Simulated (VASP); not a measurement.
Write the native input for VASP 6.6.1 that does the following.

```
Task                   : relaxation of the atoms
Functional             : PBE
Dispersion             : D3(BJ)
Potentials or basis    : VASP PAW PBE potentials, release 64 (Cl, H)
Cutoff                 : 520 eV
k mesh                 : 1 × 1 × 1
Occupations            : fermi-dirac, width 0.02 eV
Spin                   : no spin polarisation
Dipole correction      : no
Further INCAR settings : LREAL = Auto; ALGO = Normal; EDIFF = 1e-06; IBRION = 2; EDIFFG = -0.3; NSW = 35
```

The structure of HCl lies in POSCAR:

```
HCl
1.0
    6.8852020000      0.0000000000      0.0000000000
    0.0000000000      6.8852020000      0.0000000000
    0.0000000000      0.0000000000      6.8852020000
Cl H
8 8
Direct
    0.6282481000      0.7471880000      0.1964681000
    0.0140514000      0.5011311000      0.9862159000
    0.1091503000     -0.0371114000      0.8872052000
    0.5377762000      1.0068518000      0.6489760000
    0.3165807000      0.6285729000      0.4959634000
    0.6618388000      0.4237514000      0.7302821000
    0.9942221000      0.1869432000      0.4009880000
    0.4621600000      0.2122218000      0.2165584000
    0.7408992000      0.8347776000      0.3156218000
    0.1351904000      0.5146214000      0.8458479000
    0.1501052000      0.0386112000      0.7224369000
    0.5865760000      0.9702646000      0.4733634000
    0.2991347000      0.5395147000      0.3337163000
    0.6174733000      0.6042187000      0.7254781000
    0.9490501000      0.2903911000      0.2532794000
    0.6021502000      0.2562207000      0.1024240000
```

The cell was built by a generator and needn't be a form met in nature.

One way to write it, as run:

INCAR

```
SYSTEM = HCl
PREC = Accurate
ENCUT = 520
EDIFF = 1E-6
ISMEAR = -1
SIGMA = 0.02
LREAL = Auto
LASPH = .TRUE.
NELM = 100
ALGO = Normal
ISIF = 2
LWAVE = .FALSE.
LCHARG = .FALSE.
GGA = PE
IVDW = 12
IBRION = 2
NSW = 35
EDIFFG = -0.3
```

KPOINTS

```
regular mesh
0
G
  1 1 1
  0 0 0
```

Potentials or basis: VASP PAW PBE potentials, release 64 (Cl, H).

Command:

```console
$ cat potpaw_PBE.64/Cl/POTCAR potpaw_PBE.64/H/POTCAR > POTCAR
$ mpirun -np 1 vasp_gam > vasp.out
```

It gave:

```yaml
Energy_gained_by_relaxing: 61.6 meV/atom
Ionic_steps: 21
Pressure_after_relaxing: 0.9 GPa
Largest_force_after_relaxing: 0.251 eV/Å
Band_gap_on_the_k_mesh: 5.10 eV, direct
Dispersion_energy_per_atom: -0.081 eV
```

Caveat: the relaxation stopped at a loose force limit of 0.3 eV/Å, so its end isn't a converged minimum.

Run time: 6.9 min on 1 thread of Intel(R) Xeon(R) Platinum 8259CL CPU @ 2.50GHz (Skylake/Cascade Lake) (shared host), peak memory 0.39 GiB.
